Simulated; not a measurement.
The calculation used an electronic-structure code, DFT PBE, scalar-relativistic, plane waves, PAW. All cells share a 420 eV cutoff and Γ-centred k meshes spaced about 0.3 Å⁻¹ or finer (0.25 for metals, 2π included). No spin polarisation.

Structures of Sb2Se5, relaxed with PBE:

A.

```
Sb Se
1.0
     7.91805   -2.05876    0.00000
     7.91805    2.05876    0.00000
    -1.43290    0.00000    5.81963
Sb Se
2 5
Direct
  0.13999 0.13999 0.40975
  0.86001 0.86001 0.59025
  0.00000 0.00000 0.00000
  0.55926 0.55926 0.66265
  0.44074 0.44074 0.33735
  0.28235 0.28235 0.78950
  0.71765 0.71765 0.21050
```

B.

```
Sb Se
1.0
     6.93754   -1.89729    0.00000
     6.93754    1.89729    0.00000
    -6.60028    0.00000   10.13044
Sb Se
2 5
Direct
  0.17221 0.17221 0.79667
  0.82779 0.82779 0.20333
  0.16101 0.16101 0.57156
  0.83899 0.83899 0.42844
  0.50000 0.50000 0.50000
  0.17236 0.17236 0.08804
  0.82764 0.82764 0.91196
```

C.

```
Sb Se
1.0
     3.97743    0.00000    0.00000
    -1.98872    3.44456    0.00000
     0.00000    0.00000   15.80885
Sb Se
2 5
Direct
  0.66667 0.33333 0.87755
  0.33333 0.66667 0.12245
  0.00000 0.00000 0.43079
  0.00000 0.00000 0.56921
  0.33333 0.66667 0.77650
  0.66667 0.33333 0.22350
  0.00000 0.00000 0.00000
```

With PBE the energies per atom relative to A are: B −79 meV, C −24 meV.

Problem. What do the differences become with r2SCAN (500 eV) at these PBE geometries?

Solution. The order stays B < C < A.

| cell | group | coarse PBE screen (meV/atom, to 10) | PBE, fine mesh (meV/atom) | r2SCAN at the PBE cell (meV/atom) | r2SCAN pressure (GPa) | gap PBE (eV) | gap r2SCAN (eV) |
| --- | --- | --- | --- | --- | --- | --- | --- |
| A | C2/m | 0 | 0 | 0 | -1.3 | 0.00 | 0.00 |
| B | C2/m | -70 | -79 | -81 | -1.0 | 1.46 | 1.76 |
| C | P-3m1 | -30 | -24 | -25 | -1.2 | 0.00 | 0.00 |

Energies count from A, gaps are read on the mesh, and pressure is positive in compression.

The k mesh leaves some 4 meV/atom of noise in the energy of each metallic cell. No dispersion correction is applied, so the spacing and binding between layers, chains or molecules are poorly described (C2/m at 38.1 Å³/atom, P-3m1), and this can change margins and order among such cells. Spin–orbit coupling, which can matter for Sb, is left out. Kohn–Sham gaps at this level usually fall short of measured ones. The missing spin–orbit coupling can work the other way here. With atoms moved at random, B and C came back. A had no clear such test and can be a saddle point.

Wall-clock times with 7 atoms in the input, where recorded: r2SCAN single point (3 runs), 30 to 74 s each; PBE cell relaxation (3 runs), 1.8 to 11 min each. They ran on one thread of Intel Xeon 6975P-C (Granite Rapids). Launch command: `dft run input.yaml --threads 1 --pin off --max-ram 2560MiB --backend cpu --events-out ev --progress --plain --runs-dir out`. The times give a sense of scale, and aren't a controlled comparison. The hosts were shared, so the times are rough. The program was a development build.
